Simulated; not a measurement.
# GdP (PbO type): equation of state

One table from this session's results is given with a row withheld; the runs are named, their logs left out.

Program: an electronic-structure code. Level of theory: DFT PBE+U (U_eff = 6 eV on Gd 4f), scalar-relativistic, plane waves, PAW. These are calculated values, not measurements.

1 further run of the same task is left out (it didn't finish). Runs told in other sessions of the task aren't counted.

## The starting structure

It takes space group P4/nmm (No. 129, tetragonal). Conventional cell: a = 5.072 Å, b = 5.072 Å, c = 3.456 Å, α = 90.00°, β = 90.00°, γ = 90.00°. Around Gd (site symmetry 4mm) lie 4 P at 2.82 Å. P (site symmetry -4m2) is surrounded by 4 Gd at 2.82 Å.

Coordinates:

```cif
data_structure
_symmetry_space_group_name_H-M 'P4/nmm:1'
_symmetry_Int_Tables_number 129
_cell_length_a 5.0723
_cell_length_b 5.0723
_cell_length_c 3.4559
_cell_angle_alpha 90.000
_cell_angle_beta 90.000
_cell_angle_gamma 90.000
_cell_volume 88.91
loop_
_atom_site_label
_atom_site_type_symbol
_atom_site_symmetry_multiplicity
_atom_site_Wyckoff_symbol
_atom_site_fract_x
_atom_site_fract_y
_atom_site_fract_z
_atom_site_occupancy
Gd1 Gd 2 c 0.50000 0.00000 0.35982 1
P1 P 2 a 0.00000 0.00000 0.00000 1
```

An earlier run at PBE+U (U_eff = 6 eV on Gd 4f) left this cell at 22.229 Å³/atom and -0.03 GPa (6×6×10 mesh).

Volume factors to run: 0.980, 1.020, 0.960, 1.040, 1.070, 1.100, 0.945.

Set-up of the first run:

The input, input.yaml:

```yaml
crystal:
  lattice:
    - [5.0382613146, 0.0, 0.0]
    - [0.0, 5.0382613146, 0.0]
    - [0.0, 0.0, 3.432722275]
  atoms:
    - { symbol: Gd, position: [0.5, 0.0, 0.3598196027], spin: 7.75 }
    - { symbol: Gd, position: [0.0, 0.5, 0.6401803973], spin: 7.75 }
    - { symbol: P, position: [0.0, 0.0, 0.0] }
    - { symbol: P, position: [0.5, 0.5, 0.0] }
basis:
  ecutwfc: 420
  ecutrho_ratio: 4
kpoints:
  mp_grid: { grid: [6, 6, 10] }
hamiltonian:
  xc: pbe
  hubbard:
    sites:
      - { species: Gd, l: f, u_eff: 6.0, starting_ns: start.occupation_matrices }
    ns_hold: { iters: 6 }
scf:
  occupations: { method: gaussian, width: 0.05 }
  lower_state_search: "off"
output:
  forces: true
  stress: true
  eigenvalues: true
  populations: true
magnetization:
  spin_polarized: true
relax:
  f_tol: 0.01
  max_steps: 40
  cell: { stress_tol: 0.1, fix: [volume] }
```

start.occupation_matrices holds the open shells' occupation matrices from the neighbouring geometry.

Command:

```console
> dft run input.yaml --threads 2 --pin off --max-ram 2662MiB --backend cpu --events-out ev --progress --plain --runs-dir out
```

Among the steps run: Volume × 0.980; At 1.020 of the relaxed volume; Volume × 0.960; At 1.040 of the relaxed volume; At 1.070 of the relaxed volume; Scaling the volume by 1.100; At 0.945 of the relaxed volume.

One of the session's tables, all rows but one given; the rest of the session is left out.

It belongs to the step «Energy and pressure against volume». 

| volume (Å³/atom) | energy (meV/atom) | pressure (GPa) |
| --- | --- | --- |
| 21.006 | 13.56 | 3.75 |
| 21.340 | 6.77 | 2.65 |
| 21.784 | 1.49 | 1.19 |
| 22.229 | 0.00 | -0.03 |
| 22.673 | ? | ? |
| 23.118 | 6.21 | -2.02 |
| 23.785 | 17.18 | -3.16 |
| 24.452 | 31.74 | -3.74 |

Estimate the missing values for volume (Å³/atom) = 22.673.

Worked estimate for «energy (meV/atom)». A straight line through the neighbours (22.229, 0.00) and (23.118, 6.21) gives 0.00 + (6.21 − 0.00) × (22.673 − 22.229) / (23.118 − 22.229) = 3.10; a parabola fitted to 4 rows on both sides gives 1.81.

The run gave: energy (meV/atom): 1.74; pressure (GPa): -1.10. In «energy (meV/atom)» the line misses by +1.36 and the parabola by +0.07.

Caveats from the session: Warnings in the runs' records: filled band counts differ across k points, stability check not made.

Timing: 8 of the runs behind this (inputs of 4 atoms) needed 52 to 74 s of wall time each (median 62 s), on 2 threads of Arm Neoverse V2. The hosts were shared with other jobs. The program was a development build.
